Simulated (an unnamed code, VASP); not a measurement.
# Two plane-wave programs on CsH

INCAR

```
SYSTEM = CsH
ALGO = Fast
EDIFF = 1E-7
ENCUT = 520
GGA = PE
ISIF = 2
ISMEAR = 0
LASPH = .TRUE.
LCHARG = .FALSE.
LREAL = .FALSE.
LWAVE = .FALSE.
NBANDS = 12
NELM = 100
PREC = Accurate
SIGMA = 0.001
```

Contents of KPOINTS:

```
k-points
0
G
  4 4 4
  0 0 0
```

Contents of POSCAR:

```
CsH
1.0
    3.8130899022      0.0000000000      0.0000000000
    0.0000000000      3.8130899022      0.0000000000
    0.0000000000      0.0000000000      3.8130899022
Cs H
1 1
Direct
    0.0000000000      0.0000000000      0.0000000000
    0.5000000000      0.5000000000      0.5000000000
```

Input for the unnamed code:

```yaml
crystal:
  lattice:
    - [3.8130899022, 0.0, 0.0]
    - [0.0, 3.8130899022, 0.0]
    - [0.0, 0.0, 3.8130899022]
  atoms:
    - { symbol: Cs, position: [0.0, 0.0, 0.0] }
    - { symbol: H, position: [0.5, 0.5, 0.5] }
kpoints:
  mp_grid: { grid: [4, 4, 4] }
hamiltonian:
  xc: pbe
scf:
  occupations: { method: gaussian, width: 0.001 }
  n_extra_bands: 4
output:
  forces: true
  stress: true
  eigenvalues: true
```

Alike in both runs: task single point; functional PBE; k mesh 4 × 4 × 4; occupations gaussian, width 0.001 eV; no spin polarisation.

|  | VASP | unnamed code |
| --- | --- | --- |
| version | VASP 6.6.1 | unnamed code |
| potentials or method | VASP PAW PBE potentials, release 64 (Cs_sv, H) | plane waves |
| plane-wave cutoff (eV) | 520 | 420 |
| valence electrons in the cell | 10 | 10 |

VASP gave:

```
gap on the k mesh at the Fermi level (eV) : 2.64
pressure (GPa)                            : 0.5
```

**Question.** Estimate the unnamed code's values.

**Answer.** gap on the k mesh at the Fermi level (eV): 2.68; pressure (GPa): 0.4.

Caveats: spin-orbit coupling is left out, which moves the levels of the heavy elements. A hybrid or GW would open this gap; PBE tends to underestimate it. A k mesh can miss the band edges.

Time and hardware:

- unnamed code: 0.89 s of wall time on 4 threads (processor not recorded), started by `dft run input.yaml --threads 4 --pin off --max-ram 3686MiB --backend cpu --events-out ev --progress --plain --runs-dir out`.

Each time is that of a single run on a host shared with other jobs, which can slow it. A time includes anything else that the run computed. The unnamed code was a development build.
